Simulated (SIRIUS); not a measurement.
The system is TePt.

```
Te Pt
1.0
     0.00000    2.87303    2.87303
     2.87303    0.00000    2.87303
     2.87303    2.87303    0.00000
Te Pt
1 1
Direct
  0.75000 0.75000 0.75000
  0.00000 0.00000 0.00000
```

The cell was built by a generator and needn't be a form met in nature.

Base run:

- Program: SIRIUS 7.10.0
- Functional: PBE
- Potentials or basis: PseudoDojo 0.4.1 PBE standard (scalar relativistic)
- Cutoff: 1152 eV
- Density cutoff: 4606 eV
- k mesh: 7 × 7 × 7
- Occupations: fermi-dirac, width 0.05 eV
- Spin: no spin polarisation

Its results: band gap on the k mesh none (metal or under the smearing width); pressure 19.3 GPa.

After a change of settings the same cell gave: band gap on the k mesh none (metal or under the smearing width); pressure 23.5 GPa. Which change was it?
A. functional from PBE to AM05; libxc names from ["XC_GGA_X_PBE", "XC_GGA_C_PBE"] to ["XC_GGA_X_AM05", "XC_GGA_C_AM05"]
B. functional from PBE to RPBE; libxc names from ["XC_GGA_X_PBE", "XC_GGA_C_PBE"] to ["XC_GGA_X_RPBE", "XC_GGA_C_PBE"]
C. functional from PBE to PBEint; libxc names from ["XC_GGA_X_PBE", "XC_GGA_C_PBE"] to ["XC_GGA_X_PBEINT", "XC_GGA_C_PBEINT"]
D. functional from PBE to GAM; libxc names from ["XC_GGA_X_PBE", "XC_GGA_C_PBE"] to ["XC_GGA_X_GAM", "XC_GGA_C_GAM"]

D.

Caveats: the potentials were made for another functional, which shifts forces and pressure (some runs).

Timing: 11 timed runs behind this (inputs of 2 atoms) took 43 to 67 s of wall time each (median 43 s), on one thread of Arm Neoverse V2. For example: PBEint single point, 43 s; RPBE single point, 43 s; PBE single point, 43 s; AM05 single point, 44 s; GAM single point, 67 s. Each time covers all that its run computed. The hosts were shared, so the times are rough.
